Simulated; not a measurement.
**Is this MoW structure a true minimum?**

The cell was found from a structure generator's guess, not taken from experiment.

Method: DFT PBE, scalar-relativistic, plane waves, PAW. Cutoff 420 eV; k points 18×18×18 on the computed 2-atom cell (Γ-centred); Gaussian smearing, width 0.10 eV; no spin polarisation.

The cell below (2 atoms, space group Pm-3m (No. 221)) is relaxed within its symmetry.

```
Mo W
1.0
     3.17175    0.00000    0.00000
     0.00000    3.17175    0.00000
     0.00000    0.00000    3.17175
Mo W
1 1
Cartesian
  0.0000 0.0000 0.0000
  1.5859 1.5859 1.5859
```

For the test a repeat of it with 4 atoms (edges 3.17, 3.17, 6.34 Å) was strained at random (σ = 1.5 % a component), the atoms were moved at random (σ = 0.05 Å), and all was relaxed again on a coarse 8×8×4 mesh (in the run’s order of axes) with 0.20 eV smearing, with no symmetry imposed.

These runs have no spin–orbit coupling, which can matter for W.

**Question.** Is the structure stable against such a distortion?

**Answer.** It returns, within 1 meV/atom of the unmoved cell on that mesh and with the same symmetry when read at 0.1 Å. No instability shows in this cell; modes of other wave vectors, which need another repeat, aren't tested.

Wall time of the runs, where recorded: PBE single point (4 atoms), 17 s; PBE cell relaxation (2 runs, 2 to 4 atoms), 1.8 to 5.6 min each. They ran on one thread of Intel Xeon at 2.5 GHz (Skylake/Cascade Lake). This isn't a like-for-like benchmark. The hosts were shared, so the times are rough. The program was a development build.
